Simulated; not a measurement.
All numbers below come from an electronic-structure code, DFT PBE, scalar-relativistic, plane waves, PAW. Settings: cutoff 420 eV, Γ-centred meshes spaced at most about 0.3 Å⁻¹, and about 0.25 Å⁻¹ or finer for metals (2π included), Gaussian smearing. No spin polarisation.

Temperature and zero-point effects are left out.

Two forms of HfTe6Mo were relaxed alike.

A.

```
CELL_PARAMETERS angstrom
3.72662 0.00000 0.00000
-1.86331 3.22735 0.00000
0.00000 0.00000 20.44496
ATOMIC_POSITIONS crystal
Hf 0.00000 0.00000 0.99934
Te 0.00000 0.00000 0.62807
Te 0.33333 0.66667 0.73153
Te 0.66667 0.33333 0.90688
Te 0.33333 0.66667 0.09125
Te 0.66667 0.33333 0.27279
Te 0.66667 0.33333 0.44388
Mo 0.00000 0.00000 0.35826
```

B.

```
CELL_PARAMETERS angstrom
6.67043 0.00000 0.00000
-3.33522 5.77676 0.00000
0.00000 0.00000 6.19333
ATOMIC_POSITIONS crystal
Hf 0.00000 0.00000 0.00000
Te 0.34927 0.00000 0.26446
Te 0.00000 0.65073 0.73554
Te 0.34927 0.34927 0.73554
Te 0.00000 0.34927 0.26446
Te 0.65073 0.65073 0.26446
Te 0.65073 0.00000 0.73554
Mo 0.00000 0.00000 0.50000
```

**Question.** Which is lower in energy, and by how much?

**Answer.** A is lower, by 59 meV/atom. A has space group P3m1 (No. 156), 30.7 Å³/atom and no gap on its mesh; B has space group P-31m (No. 162), 29.8 Å³/atom and no gap. Counting Te atoms around Hf and Mo (those within 1.25 times the shortest such distance or 1.15 times the sum of covalent radii), A and B both have Hf 6, Mo 6. A holds Te–Te nets (shortest 3.02 Å); in B the shortest Te–Te distance is 3.54 Å. Both come from invented guesses.

No dispersion correction is applied, so the spacing and binding between layers, chains or molecules are poorly described (P3m1, P-31m), and this can change margins and order among such cells. Spin–orbit coupling, which can matter for Hf and Te, is left out. Cells relaxed within their symmetry can be saddle points.
